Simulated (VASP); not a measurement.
# WS₂: electron localisation function

WS₂, R3m (no. 160), 3 atoms in the cell. PBEsol, electron localisation function; PAW potentials W_sv, S (PBE set).

## Input

INCAR:
```
PREC = Accurate
ENCUT = 750
EDIFF = 1E-7
ISMEAR = 0
SIGMA = 0.02
LASPH = True
LREAL = False
ALGO = Normal
NELM = 120
LWAVE = False
LCHARG = False
NBANDS = 20
GGA = PS
LMAXMIX = 4
LELF = True
NPAR = 1
```

KPOINTS:
```
Automatic mesh
0
Gamma
  14 14 14
  0 0 0
```

POSCAR:
```
WS2
1.0
    1.5790000000      0.9116360751      6.1633333333
   -1.5790000000      0.9116360751      6.1633333333
    0.0000000000     -1.8232721501      6.1633333333
W S
1 2
Direct
    0.0000000000      0.0000000000      0.0000000000
    0.5810000000      0.5810000000      0.5810000000
    0.7503000000      0.7503000000      0.7503000000
```

Commands:
```
cat potpaw_PBE.64/W_sv/POTCAR potpaw_PBE.64/S/POTCAR > POTCAR
mpirun -np 4 vasp_std > vasp.out
```

## Result

- Largest ELF farther than 0.7 Å from a nucleus: 0.949

ELF midway between the nearest atoms of each pair of elements:

| Atoms | Distance (Å) | ELF |
|---|---|---|
| W-S | 2.391 | 0.510 |

ELF along the shortest bond, outside the cores:

| Distance from the first atom (Å) | ELF |
|---|---|
| 0.72 | 0.481 |
| 0.84 | 0.424 |
| 0.96 | 0.376 |
| 1.08 | 0.392 |
| 1.20 | 0.510 |
| 1.32 | 0.682 |
| 1.43 | 0.806 |
| 1.55 | 0.840 |
| 1.67 | 0.832 |

VASP 6.6.1 took 224 s on 4 cores (Intel Xeon Platinum 8488C (Sapphire Rapids)), a shared host.
